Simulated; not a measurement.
Level of theory: DFT PBE, scalar-relativistic, plane waves, PAW. Settings: cutoff 420 eV, Γ-centred meshes spaced at most about 0.3 Å⁻¹, and about 0.25 Å⁻¹ or finer for metals (2π included), Gaussian smearing. No spin polarisation.

Temperature and zero-point effects are left out.

Two forms of Li₃SiN₂ were relaxed alike.

A.

Space group P4/mmm (No. 123). a = 3.552 Å, b = 3.552 Å, c = 8.719 Å, α = 90.00°, β = 90.00°, γ = 90.00°
```
atom  site  symmetry       x       y       z
  Li    2h       4mm  0.5000  0.5000  0.6258
  Li    1c     4/mmm  0.5000  0.5000  0.0000
  Si    1b     4/mmm  0.0000  0.0000  0.5000
   N    2e      mmm.  0.0000  0.5000  0.5000
```

B.

Space group P4mm (No. 99). a = 3.202 Å, b = 3.202 Å, c = 5.068 Å, α = 90.00°, β = 90.00°, γ = 90.00°
```json
{"atom": "Li", "site": "2c", "symmetry": "2mm.", "x": "0.5000", "y": "0.0000", "z": "0.0086"}
{"atom": "Li", "site": "1a", "symmetry": "4mm", "x": "0.0000", "y": "0.0000", "z": "0.3583"}
{"atom": "Si", "site": "1b", "symmetry": "4mm", "x": "0.5000", "y": "0.5000", "z": "0.6114"}
{"atom": "N", "site": "1b", "symmetry": "4mm", "x": "0.5000", "y": "0.5000", "z": "0.2756"}
{"atom": "N", "site": "1a", "symmetry": "4mm", "x": "0.0000", "y": "0.0000", "z": "0.7376"}
```

Question: Which is lower in energy, and by how much?

Answer: B is lower, by 170 meV/atom. A has space group P4/mmm (No. 123), 18.3 Å³/atom and no gap on its mesh; B has space group P4mm (No. 99), 8.7 Å³/atom and no gap. Counting N atoms around Li and Si (those within 1.25 times the shortest such distance or 1.15 times the sum of covalent radii, 1.27 where that leaves under three; a plus sign parts nearer from farther groups; the shortest distance is added where it exceeds 1.18 times the sum of covalent radii; a slash parts the counts of unlike sites), A has Li 4/8 from 4.7 Å, Si 4 and B has Li 4/1+4, Si 1. In A, Li on a site of symmetry 4mm has 4 N at 2.09 Å, 1 Li at 2.19 Å, 4 Si at 2.74 Å and 1 Li at 3.26 Å; Si has 4 N at 1.78 Å; around N lie 2 Si at 1.78 Å and 4 Li at 2.09 Å; 1 more site not described. In B, Li on a site of symmetry 2mm is surrounded by 4 N at 2.10–2.11 Å, 6 Li at 2.26–2.39 Å and 2 Si at 2.57 Å; around Si lie 1 N at 1.70 Å, 4 N at 2.35 Å and 8 Li at 2.57–2.60 Å; N on its first site is surrounded by 1 Si at 1.70 Å and 4 Li at 2.10 Å; 2 more sites not described. Both come from invented guesses. The lowest form computed isn't among them: it has space group P1 (No. 1), 12.0 Å³/atom and lies 0.33 eV/atom below the best shown.

Weakly bound directions are ill-defined at this level, which has no dispersion term (P4/mmm), and this can change margins and order among such cells. In P4/mmm, P4mm an odd number of electrons in the primitive cell allows no gap without spin; a larger cell or a magnetic state could open one. Cells relaxed within their symmetry can be saddle points. Some candidate types were left out of the draw beforehand, so a known form may be missing.
